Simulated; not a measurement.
**Is this AlPt3 structure a true minimum?**

Method: DFT PBE, scalar-relativistic, plane waves, PAW. Cutoff 420 eV; k points 12×12×12 on the computed 4-atom cell (Γ-centred); Gaussian smearing, width 0.10 eV; no spin polarisation.

The cell below (4 atoms, Pm-3m (No. 221)) is relaxed within its symmetry. It is a trial structure, and others of AlPt3 can lie lower.

```yaml
crystal:
  lattice:
    - [3.91931, 0.00000, 0.00000]
    - [0.00000, 3.91931, 0.00000]
    - [0.00000, 0.00000, 3.91931]
  atoms:
    - { symbol: Al, position: [0.00000, 0.00000, 0.00000] }
    - { symbol: Pt, position: [0.00000, 0.50000, 0.50000] }
    - { symbol: Pt, position: [0.50000, 0.00000, 0.50000] }
    - { symbol: Pt, position: [0.50000, 0.50000, 0.00000] }
```

For the test a repeat of it with 8 atoms was strained at random by about 1.5 %, the atoms were moved at random (σ = 0.05 Å), and all was relaxed without symmetry on a coarse k mesh with 0.1 eV smearing.

The k mesh leaves about 4 meV/atom of noise in metals. Spin–orbit coupling is left out.

Problem. Does it come back?

Solution. It returns to Pm-3m (No. 221), within 1 meV/atom of the start's energy. No instability shows in this cell, though one random start can't exclude a very soft mode.

Cost: 3 runs of about 7.9 core-minutes in all, on Arm Neoverse V1 (shared hosts).